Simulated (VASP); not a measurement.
A run of VASP 6.6.1 is set up as follows.

Contents of POSCAR:

```
BP
1.0
    3.1908130421      0.0000000000      0.0000000000
   -1.5954065210      2.7633251532      0.0000000000
    0.0000000000      0.0000000000      5.2953715913
B P
2 2
Direct
    0.3333333333      0.6666666667      0.0004301686
    0.6666666667      0.3333333333      0.5004301686
    0.3333333333      0.6666666667      0.3745698314
    0.6666666667      0.3333333333      0.8745698314
```

Contents of INCAR.step1:

```
SYSTEM = BP
PREC = Accurate ; ENCUT = 520
EDIFF = 1E-5 ; ISMEAR = 0
SIGMA = 0.01 ; LREAL = .False.
LASPH = .True. ; NELM = 100
ALGO = Normal ; ISIF = 2
LWAVE = .True. ; LCHARG = .False.
NBANDS = 16 ; GGA = PE
```

File INCAR.step2:

```
SYSTEM = BP
PREC = Accurate ; ENCUT = 520
EDIFF = 1E-6 ; ISMEAR = 0
SIGMA = 0.01 ; LREAL = .False.
LASPH = .True. ; NELM = 100
ALGO = Normal ; ISIF = 2
LWAVE = .False. ; LCHARG = .False.
GGA = PE ; LHFCALC = .True.
HFSCREEN = 0.2079 ; PRECFOCK = Normal
NBANDS = 16 ; ISTART = 1
```

Contents of KPOINTS:

```
Automatic mesh
0
Gamma
  6 6 2
  0 0 0
```

Potentials or basis: VASP PAW PBE potentials, release 64 (B, P).

Run with:

```bash
$ cat potpaw_PBE.64/B/POTCAR potpaw_PBE.64/P/POTCAR > POTCAR
$ cp INCAR.step1 INCAR
$ mpirun -np 1 vasp_std > vasp.out
$ cp INCAR.step2 INCAR
$ mpirun -np 1 vasp_std > vasp.out
```

**Question.** Predict the pressure.

**Answer.** -1.8 GPa.

**Question.** Estimate the band gap on the k mesh.

**Answer.** 1.71 eV, indirect (least direct gap 3.62 eV).

**Question.** What does it give for the largest force?

**Answer.** 0.084 eV/Å.

Stress tensor (GPa, compression positive):
```
-1.63  0.00  0.00
 0.00 -1.63  0.00
 0.00  0.00 -2.29
```

Caveat: the k mesh is coarse (spacing up to 0.59 Å⁻¹), so the values aren't converged, least of all with exact exchange; the PAW data sets were made with another functional, which shifts forces and pressure a little. A k mesh can miss the band edges.

Cost: the HSE06 single point behind this (4 atoms in its input) needed 6.6 min (wall time) on one MPI rank of Intel Xeon Platinum 8488C (Sapphire Rapids). The host was shared with other jobs, which can slow a run.
